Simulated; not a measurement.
# CrN (Pm-3m): further runs

Aim: see how the results for CrN move with the level of theory and the settings. Levels: r2SCAN+U, PBEsol+U. Tasks: single point.

Program: an electronic-structure code. These are calculated values, not measurements. Logs are shortened: lines on timing, memory, paths and dates and some standing lists are left out, and cuts for length are marked.

### 1 The cell of the first run

It takes space group Pm-3m (No. 221, cubic). The conventional cell has a = 2.606 Å, b = 2.606 Å, c = 2.606 Å, α = 90.00°, β = 90.00°, γ = 90.00°. Cr (site symmetry m-3m) has 8 N at 2.26 Å as nearest neighbours. Around N (site symmetry m-3m) lie 8 Cr at 2.26 Å.

The cell comes from a database or a generator and needn't be the stable form of this composition.

### 2 Single point, r2SCAN+U, collinear spin, antiferromagnetic start (another cell of the same crystal, with 4 atoms)

Contents of input.yaml:

```yaml
crystal:
  lattice:
    - [2.60647773, 2.60647773, 0.0]
    - [-2.60647773, 2.60647773, 0.0]
    - [0.0, 0.0, 2.60647773]
  atoms:
    - { symbol: Cr, position: [0.0, 0.0, 0.0], spin: 3.0 }
    - { symbol: Cr, position: [0.5, 0.5, 0.0], spin: -3.0 }
    - { symbol: "N", position: [0.5, 0.0, 0.5] }
    - { symbol: "N", position: [0.0, 0.5, 0.5] }
hamiltonian:
  xc: r2scan
  pseudopotentials: { kind: paw }
  hubbard: { sites: [{ species: Cr, l: d, u_eff: 6.0 }] }
magnetization:
  spin_polarized: true
kpoints:
  mp_grid: { grid: [5, 5, 7] }
scf:
  occupations: { method: gaussian, width: 0.05 }
output:
  forces: true
  stress: true
  eigenvalues: true
```

Potentials or basis: built-in PAW.

On the command line:

```sh
dft run input.yaml --threads 2 --pin off --max-ram 5632MiB --backend cpu --events-out ev --progress --plain --runs-dir out
```

What it wrote:

```text
Warning: RAYON_NUM_THREADS=2 ignored (pool sized by the plan → 2); use --threads N
Cr: projections on atomic orbitals take those of the free atom [Ne] 3s2 3p6 3d5 4s1, of charge +0.00 (hamiltonian.pseudopotentials.projection_atoms); the dataset's partial waves leave at most 7.0e-7 of an orbital's norm unspanned inside its sphere
N: projections on atomic orbitals take those of the free atom [He] 2s2 2p3, of charge +0.00 (hamiltonian.pseudopotentials.projection_atoms); the dataset's partial waves leave at most 9.3e-9 of an orbital's norm unspanned inside its sphere
Engine: dft, x86_64-unknown-linux-gnu
Pseudopotentials: kind: paw
Pseudopotential: Cr, paw, valence charge 14, recommended cutoff 500 eV (meta_gga), Cr.paw
Pseudopotential: N, paw, valence charge 5, recommended cutoff 500 eV (meta_gga), N.paw
Functional definition: r2SCAN
  parameter k0 = 0.174
  parameter k1 = 0.065
  parameter a1 = 4.9479
  exchange = r2scan_x(k0 = k0, k1 = k1, a1 = a1)
  correlation = r2scan_c
Crystal: 4 atoms, lattice volume = 35.415 Å³
Basis set: ecut = 500 eV, 929 PW (Γ), exchange–correlation on 108×108×80 points (64 copies of the dense FFT grid, shifted against one another)
Bands: 27, of which v1, the nominal top of the filled ones, is band 19 counted from 1 (18 counted from 0)
Symmetry: 16 space group operations
Space group: P4/mmm (ITA 123), of the structure as read, at distance tolerance 3.3e-5 Å
Magnetic group: BNS 123.349 (UNI 1009), of the structure as read, at distance tolerance 3.3e-5 Å
k-points: 24 of 175
Non-local potential: Cr, projectors of the file, l = 0: 3, l = 1: 2, l = 2: 3, l = 3: 1
Non-local potential: N, projectors of the file, l = 0: 2, l = 1: 2, l = 2: 1
PAW form: soft (Blöchl's): semilocal exchange-correlation on the pseudo side does not see the compensation charge
PAW frozen core: Cr, regenerated for the run's functional (the file was generated under x = pbe(κ = 0.804, μ = 0.2195149727645171), c = pbe(β = 0.06672455060314922))
PAW frozen core: N, regenerated for the run's functional (the file was generated under x = pbe(κ = 0.804, μ = 0.2195149727645171), c = pbe(β = 0.06672455060314922))
PAW one-centre angular grid: Cr, 590 points (default); XC on 160 Gauss nodes
PAW one-centre angular grid: N, 302 points (default); XC on 160 Gauss nodes
Initial density: superposition of atomic densities (chi_scale 0.1, normalization cell, long waves kept (reshape's long-wave potential 0.00 eV rms))
Starting moments: Σ|m| = 6 μB on 2 of 4 sites
Starting magnetic order: antiferromagnet; a translation exchanges its spin sublattices: spin-degenerate at every k-point
Initial wavefunctions: pseudopotential atomic-orbital guess
Functional: x = r2scan, c = r2scan; τ floored in thin density (d = 2e-4 eV/Å³)
the translation (0.5, 0.5, 0) carries every atom to within crystal.symmetry.tolerance of an atom of its element with the starting moment reversed, but both spin channels are solved: the dense FFT box has an odd point count along it
SCF iter   1: F=—  HF=-7524.844530 eV  |F-HF|=—  |Δ(HF+E_count)|=         —  Δρ=6.35e-2 (↑6.35e-2 ↓6.35e-2)  dr2=5.41e0  dr2_τ=1.44e-1  dr2_m=3.35e-1  M=0.000 μB ∫|m|=6.733 μB  β_m=1.00  ethr=3.10e-3  ⟨swp⟩=4.1  Hψ=4488  notcnv=0  defer=3
preconditioner: auto → none  [insulator: Δε(μ)=0.078 eV  Ē_g=10.951 eV  σ=0.050 eV  W_gap=0.66  n_scr=10 (ndim 8)  ℏωp=29.3 eV  f_vac=0.000  D(μ)=1.25/eV (n_scr^D=10)  ε∞_Penn≈8.1]
SCF iter   2: F=—  HF=-7526.085641 eV  |F-HF|=—  |Δ(HF+E_count)|=    1.24e0  Δρ=6.87e-2 (↑6.87e-2 ↓6.87e-2)  dr2=2.62e0  dr2_τ=1.29e-1  dr2_m=8.12e-1  M=-0.000 μB ∫|m|=8.024 μB  β_m=1.00  ethr=3.10e-3  ⟨swp⟩=3.0  Hψ=3085  notcnv=0  defer=58  κ⁻¹=1.0e0(r=1)
preconditioner: auto → Kerker (q_TF=auto, 2.761 Å⁻¹)  [metal: Δε(μ)=0.014 eV  Ē_g=10.490 eV  σ=0.050 eV  W_gap=0.16  n_scr=10 (ndim 8)  ℏωp=29.3 eV  f_vac=0.000  D(μ)=2.35/eV (n_scr^D=30)]
spin=Collinear: Kerker preconditioning applied to the charge; magnetization (m = ρ↑ − ρ↓) channel mixes plain (no charge-response kernel on spin).
SCF iter   3: F=—  HF=-7525.755014 eV  |F-HF|=—  |Δ(HF+E_count)|=   3.31e-1  Δρ=1.60e-2 (↑1.60e-2 ↓1.60e-2)  dr2=9.19e-2  dr2_τ=1.70e-2  dr2_m=2.36e-2  M=0.000 μB ∫|m|=7.887 μB  β_m=0.30  ethr=3.10e-3  ⟨swp⟩=2.7  Hψ=2552  notcnv=0  defer=64  κ⁻¹=5.8e-4(r=2)
SCF iter   4: F=—  HF=-7526.304381 eV  |F-HF|=—  |Δ(HF+E_count)|=   5.49e-1  Δρ=1.17e-2 (↑1.17e-2 ↓1.17e-2)  dr2=9.08e-2  dr2_τ=1.96e-3  dr2_m=2.68e-2  M=-0.000 μB ∫|m|=7.858 μB  β_m=0.30  ethr=2.42e-4  ⟨swp⟩=2.1  Hψ=2492  notcnv=0  defer=64  κ⁻¹=3.0e-4(r=3)
SCF iter   5: F=—  HF=-7526.533762 eV  |F-HF|=—  |Δ(HF+E_count)|=   2.29e-1  Δρ=4.94e-3 (↑4.94e-3 ↓4.94e-3)  dr2=1.18e-3  dr2_τ=5.10e-4  dr2_m=7.47e-3  M=0.000 μB ∫|m|=7.944 μB  β_m=1.00  ethr=2.39e-4  ⟨swp⟩=2.2  Hψ=2089  notcnv=0  defer=64  κ⁻¹=1.3e-5(r=4)
[... 88 lines left out ...]
k-points: 54 of 175
Initial density: read from a saved state, or passed on in memory by an earlier SCF of this step, an earlier step, the calling program or the single point that the run made first
Starting moments: Σ|m| = 6 μB on 2 of 4 sites; this step starts from the density that it was given
Initial wavefunctions: those read from a saved state, or passed on in memory by an earlier step or the calling program
the translation (0.5, 0.5, 0) carries every atom to within crystal.symmetry.tolerance of an atom of its element with the starting moment reversed, but both spin channels are solved: the run starts from a saved state that isn't shown to keep it, or this solve from the single point that its walk made first
iter 1 solved again at ethr=2.39e-11 eV; its pass at ethr=2.63e-6 eV (dr2=9.08e-9 eV) is discarded
SCF iter   1: F=-7526.826925 eV  HF=-7526.826925 eV  |F-HF|=3.11e-9  |Δ(HF+E_count)|=         —  Δρ=3.96e-6 (↑2.56e-6 ↓3.96e-6)  dr2=9.08e-9  dr2_τ=1.57e-10  dr2_m=1.03e-9  M=0.000 μB ∫|m|=7.920 μB  ethr=2.39e-11  ⟨swp⟩=1.0  Hψ=13638  notcnv=0
preconditioner: auto → none  [insulator: Δε(μ)=0.100 eV  Ē_g=11.483 eV  σ=0.050 eV  W_gap=0.55  n_scr=10 (ndim 8)  ℏωp=29.3 eV  f_vac=0.000  D(μ)=1.96/eV (n_scr^D=18)  ε∞_Penn≈7.5]
SCF iter   2: F=-7526.827362 eV  HF=-7526.827357 eV  |F-HF|=4.81e-6  |Δ(HF+E_count)|=   4.33e-4  Δρ=1.64e-4 (↑1.50e-4 ↓1.64e-4)  dr2=6.16e-6  dr2_τ=5.68e-7  dr2_m=5.02e-6  M=-0.000 μB ∫|m|=7.919 μB  ethr=2.63e-6  ⟨swp⟩=1.0  Hψ=10553  notcnv=0
preconditioner: auto → Kerker (q_TF=auto, 2.761 Å⁻¹)  [metal: Δε(μ)=0.018 eV  Ē_g=11.489 eV  σ=0.050 eV  W_gap=0.21  n_scr=10 (ndim 8)  ℏωp=29.3 eV  f_vac=0.000  D(μ)=1.25/eV (n_scr^D=10)]
spin=Collinear: Kerker preconditioning applied to the charge; magnetization (m = ρ↑ − ρ↓) channel mixes plain (no charge-response kernel on spin).
SCF iter   3: F=-7526.827411 eV  HF=-7526.827411 eV  |F-HF|=3.71e-7  |Δ(HF+E_count)|=   5.40e-5  Δρ=5.00e-5 (↑3.15e-5 ↓5.00e-5)  dr2=1.05e-6  dr2_τ=2.76e-8  dr2_m=2.61e-7  M=0.000 μB ∫|m|=7.920 μB  ethr=4.23e-8  ⟨swp⟩=1.0  Hψ=8159  notcnv=0
SCF iter   4: F=-7526.827414 eV  HF=-7526.827414 eV  |F-HF|=3.00e-8  |Δ(HF+E_count)|=   2.15e-6  Δρ=6.24e-6 (↑5.55e-6 ↓6.24e-6)  dr2=3.29e-8  dr2_τ=5.48e-10  dr2_m=3.08e-9  M=-0.000 μB ∫|m|=7.920 μB  ethr=2.63e-10  ⟨swp⟩=1.4  Hψ=6341  notcnv=0
SCF iter   5: F=-7526.827414 eV  HF=-7526.827414 eV  |F-HF|=3.00e-8  |Δ(HF+E_count)|=  3.01e-10  Δρ=6.26e-6 (↑5.52e-6 ↓6.26e-6)  dr2=3.26e-8  dr2_τ=5.63e-10  dr2_m=3.07e-9  M=-0.000 μB ∫|m|=7.920 μB  ethr=8.65e-11  ⟨swp⟩=1.0  Hψ=8319  notcnv=0
SCF 2 converged in 5 iterations: F = -7526.827414 eV  dr2 = 3.26e-8
an SCF along what the orbitals of the run's state read of its open shells (or to have them read: on a GPU, or by another smearing), with 12 of the crystal's symmetry operations given up (54 k-points in place of 24), reached no lower state that the run goes on to. This is no proof of a minimum
this state was not tested for a lower state beside it, because the mixer in use, unlike msr1, does not test its closes by its own steps (another_mixer; see scf.mixing.algorithm and scf.lower_state_search)
SCF converged after 81 iterations
Magnetization: 0.0001 μB (19.0001 up, 18.9999 down)
Absolute magnetization: 7.9344 μB (∫|ρ↑−ρ↓|, with the PAW one-centre terms)
Spin contamination: 3.8921 ħ² per cell (⟨S²⟩ above its minimum at these occupations)
Per-site moments (μB) at R_I (Å): [(3.255160685846796, 0.9311263205385888), (-3.255100962748769, 0.9311263205385888), (6.468513437788212e-6, 0.9311263205385888), (6.4685134375675344e-6, 0.9311263205385888)]
Free energy (F): -7526.826925 eV
Harris-Foulkes:  -7526.826925 eV  (|F-HF|=3.10e-9)
Internal energy: -7526.824481 eV  (E = F + TS)
E sigma→0 (E₀):  -7526.825703 eV
Entropy (-TS):   -0.002444 eV (-0.611 meV/atom)
Fermi energy:    16.494979 eV
--- Per-component energies (eV) ---
  E_band       = -317.054940
  E_kinetic    = 949.731445
  E_local      = -2755.344611  (includes V_loc(G=0)·N_el)
  E_nonlocal   = 264.328873
  E_hartree    = 1160.079417
  E_xc         = -393.502081
  E_vxc        = -567.057586  (∫ρ·V_xc dr)
  E_hubbard    = 5.845504  (on-site DFT+U / exact-exchange correction)
  E_vhub       = -16.094046  (the Hubbard potential's part of the band-sum identity)
  E_paw        = -2672.975513  (= ΣΔE_a)
  E_vpaw       = -547.353810  (= ΣTr[D̂ρ^β])
  E_aug_tail   = 0.000413  (compensation charges beyond the density's cutoff)
  E_vtau       = 34.577404  (kinetic-family band-sum trace: ∫τ·v_τ [+ j·A + Jᵃ·Aᵃ] dr)
  E_ewald      = -4084.384144
  E_core_change = -0.603784  (= ΣΔE_core)
  E_smearing   = -0.002444  (= −TS)
  E_closure    = 0.000000  (closes the sum)
  Σ components = -7526.826925   (vs F -7526.826925, Δ=0.00e0)
--- Forces (eV/Å), atoms counted from 1 ---
  atom   1  Cr     0.00000000     0.00000000     0.00000000
  atom   2  Cr     0.00000000    -0.00000000     0.00000000
  atom   3  N     -0.00000000     0.00000000     0.00000000
  atom   4  N      0.00000000     0.00000000     0.00000000
  max |Σ_I F_I| component: 9.47e-30 eV/Å
--- Stress (GPa, compression-positive) ---
       30.543006      -0.000000       0.000000
       -0.000000      30.543006       0.000000
        0.000000       0.000000      14.901416
  P = ⅓ Tr σ = 25.3291 GPa (253.291 kbar)
--- Band table (eV; the first three rows and the last of 48) ---
  k-point 0 ↑: bands = ["-59.2093", "-54.4747", "-29.4585", "-29.4585", "-29.1424", "-24.8850", "-24.8850", "-24.0191", "-0.9850", "2.1117", "10.3727", "11.1769", "11.5392", "11.5392", "14.0366", "14.0366", "15.9775", "16.0795", "16.0795", "16.7658", "17.1994", "19.7087", "22.2810", "22.6209", "22.9772", "22.9772", "23.5082"]
  k-point 1 ↑: bands = ["-59.1939", "-54.4714", "-29.4502", "-29.4502", "-29.2206", "-24.8746", "-24.8746", "-24.0968", "-0.6536", "2.3713", "10.5742", "10.9238", "10.9238", "11.2577", "14.2123", "14.2123", "14.7546", "14.7910", "16.6995", "16.6995", "18.1156", "20.6447", "22.6911", "22.7362", "23.1058", "23.1058", "24.2642"]
  k-point 2 ↑: bands = ["-59.1707", "-54.4538", "-29.4310", "-29.4310", "-29.3878", "-24.8517", "-24.8517", "-24.2743", "0.2136", "3.0749", "9.9324", "9.9764", "9.9764", "11.4445", "12.2827", "14.1664", "14.2435", "14.2435", "18.1471", "18.1471", "18.5039", "22.4486", "22.8656", "23.4289", "23.5354", "23.5354", "25.3830"]
  k-point 23 ↓: bands = ["-59.1533", "-54.4390", "-29.5094", "-29.4285", "-29.4246", "-24.8488", "-24.8426", "-24.4140", "1.7225", "1.9380", "10.6173", "10.9038", "11.3331", "11.4135", "12.1369", "13.5828", "13.9695", "14.8989", "15.8511", "16.2434", "18.3463", "21.0327", "21.7210", "22.4367", "22.7553", "23.8804", "27.0699"]
Occupation matrices written to <dir>
```

It took 85 s on 2 threads of Intel Xeon at 2.70GHz, shared host; peak memory 0.73 GiB.

Results:

* Free energy: -7526.8269 eV
* Pressure: 25.3 GPa
* Band gap on the k mesh: none (metal or under the smearing width)
* Net moment: 0.00 μB per cell
* Absolute moment: 7.93 μB per cell
* Site moments: Cr +3.26, -3.26; N +0.00 μB

Eigenvalues of the final occupation matrices:
```tsv
site	spin	trace	eigenvalues
site 1	1	4.16	0.52 0.84 0.84 0.98 0.98
site 1	2	0.47	0.05 0.07 0.11 0.11 0.12
site 2	1	0.47	0.05 0.07 0.11 0.11 0.12
site 2	2	4.16	0.52 0.84 0.84 0.98 0.98
```

Caveat: the magnetic or orbital state may not be the lowest; the PAW data sets come from PBE, with cores solved anew for the run's functional, which leaves a small shift of forces and pressure. The state reached can hang on the start; a lower one may exist.

(Part 1 of 2 ends here.)
